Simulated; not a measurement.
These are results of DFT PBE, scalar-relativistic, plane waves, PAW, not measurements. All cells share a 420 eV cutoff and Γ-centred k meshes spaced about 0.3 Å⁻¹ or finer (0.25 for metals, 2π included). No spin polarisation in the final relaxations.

All energies are static (0 K, no zero-point motion). All come from trial cells, and lower structures may exist.

**Question.** Which of these relaxed structures of BP2 is the lowest in energy?
1.

```
CELL_PARAMETERS angstrom
3.27446 0.00000 0.00000
1.34174 4.82556 0.00000
0.06923 1.47491 5.29833
ATOMIC_POSITIONS crystal
B 0.48358 0.05307 0.83549
B 0.51642 0.94693 0.16451
P 0.50769 0.45630 0.70469
P 0.49231 0.54370 0.29531
P 0.04881 0.90966 0.70585
P 0.95119 0.09034 0.29415
```

2.

```
CELL_PARAMETERS angstrom
3.28068 0.00000 0.00000
-1.64034 2.84116 0.00000
0.00000 0.00000 9.49341
ATOMIC_POSITIONS crystal
B 0.66667 0.33333 0.73016
B 0.33333 0.66667 0.26984
P 0.66667 0.33333 0.93908
P 0.00000 0.00000 0.66994
P 0.33333 0.66667 0.06092
P 0.00000 0.00000 0.33006
```

3.

```
CELL_PARAMETERS angstrom
3.26348 0.00000 0.00000
-1.63174 2.82626 0.00000
0.00000 0.00000 8.86925
ATOMIC_POSITIONS crystal
B 0.00000 0.00000 0.33698
B 0.66667 0.33333 0.04195
P 0.00000 0.00000 0.55974
P 0.66667 0.33333 0.26489
P 0.33333 0.66667 0.96937
P 0.66667 0.33333 0.69407
```

**Answer.** 3. It has space group P3m1 (No. 156); the next, 2, with space group P-3m1 (No. 164), lies 153 meV/atom higher. Counting P atoms around B (those within 1.25 times the shortest such distance or 1.15 times the sum of covalent radii), the lowest and the next both have B 4. The lowest and the next both hold P–P nets.

Weakly bound directions are ill-defined at this level, which has no dispersion term (P3m1, P-3m1), and this can change margins and order among such cells. With atoms moved at random, P3m1 came back. Without a clear test, and held by symmetry: P-3m1 and P-1.

Some types were kept out of the candidates beforehand, so the set may lack a known form.

Timing: 6 of the runs behind this (PBE cell relaxation; inputs of 6 atoms) needed 13 s to 2.8 min of wall time each (median 44 s), on one thread of Intel Xeon at 2.7 GHz. Launch command: `dft run input.yaml --threads 1 --pin off --max-ram 2560MiB --backend cpu --events-out ev --progress --plain --runs-dir out`. The hosts were shared with other jobs. The program was a development build.
